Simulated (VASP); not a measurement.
Write the native input for VASP 6.6.1 that does the following.

* Task: work function
* Functional: HSE06
* Potentials or basis: VASP PAW PBE potentials, release 64 (Si, C)
* Cutoff: 520 eV
* k mesh: 6 × 6 × 1
* Occupations: gaussian, width 0.03 eV
* Spin: no spin polarisation
* Grid for exact exchange (PRECFOCK): Fast
* Dipole correction: yes
* Screening parameter: 0.2 1/A
* Further INCAR settings: ALGO = Normal; EDIFF = 1e-06

SiC, a sheet with vacuum:

```
Si C
1.0
     3.09028    0.00000    0.00000
    -1.54514    2.67626    0.00000
     0.00000    0.00000   16.00000
Si C
1 1
Cartesian
  0.0000 1.7842 8.0000
  1.5451 0.8921 8.0000
```

The cell was built by a generator and needn't be a form met in nature.

These files were run (other wordings do the same):

POSCAR

```
SiC                                     
1.0
    3.0902841736      0.0000000000      0.0000000000
   -1.5451420868      2.6762646016      0.0000000000
    0.0000000000      0.0000000000     16.0000000000
  Si              C             
     1     1
Direct
     0.3333330000000032    0.6666669999999968    0.5000000000000000
     0.6666669999999968    0.3333330000000032    0.5000000000000000
```

INCAR.step1

```
  PREC = Accurate
  ENCUT = 520
  EDIFF = 1E-5
  ISMEAR = 0
  SIGMA = 0.03
  LREAL = F
  LASPH = T
  NELM = 100
  ALGO = Normal
  ISIF = 2
  LWAVE = T
  LDIPOL = T
  IDIPOL = 3
  DIPOL = 0.5 0.5 0.500
  GGA = PE
  KPAR = 4
```

INCAR.step2

```
  PREC = Accurate
  ENCUT = 520
  EDIFF = 1E-6
  ISMEAR = 0
  SIGMA = 0.03
  LREAL = F
  LASPH = T
  NELM = 100
  ALGO = Normal
  ISIF = 2
  LWAVE = F
  LCHARG = T
  LDIPOL = T
  IDIPOL = 3
  DIPOL = 0.5 0.5 0.500
  GGA = PE
  LHFCALC = T
  HFSCREEN = 0.2
  PRECFOCK = Fast
  LVHAR = T
  LVACPOTAV = T
  ISTART = 1
  KPAR = 4
```

KPOINTS

```
Automatic mesh
0
Gamma
  6 6 1
```

Potentials or basis: VASP PAW PBE potentials, release 64 (Si, C).

Command:

```sh
$ cat potpaw_PBE.64/Si/POTCAR potpaw_PBE.64/C/POTCAR > POTCAR
$ cp INCAR.step1 INCAR
$ mpirun -np 4 vasp_std > vasp.out
$ cp INCAR.step2 INCAR
$ mpirun -np 4 vasp_std > vasp.out
```

Results of the run:

```yaml
Band_gap_on_the_k_mesh: 3.36 eV, indirect (least direct gap 3.43 eV)
Ionisation_potential_of_the_upper_face: 5.51 eV
```

It took 32 s on 4 MPI ranks on Intel(R) Xeon(R) Platinum 8488C (Sapphire Rapids), on a shared host, peak memory 0.32 GiB a rank.
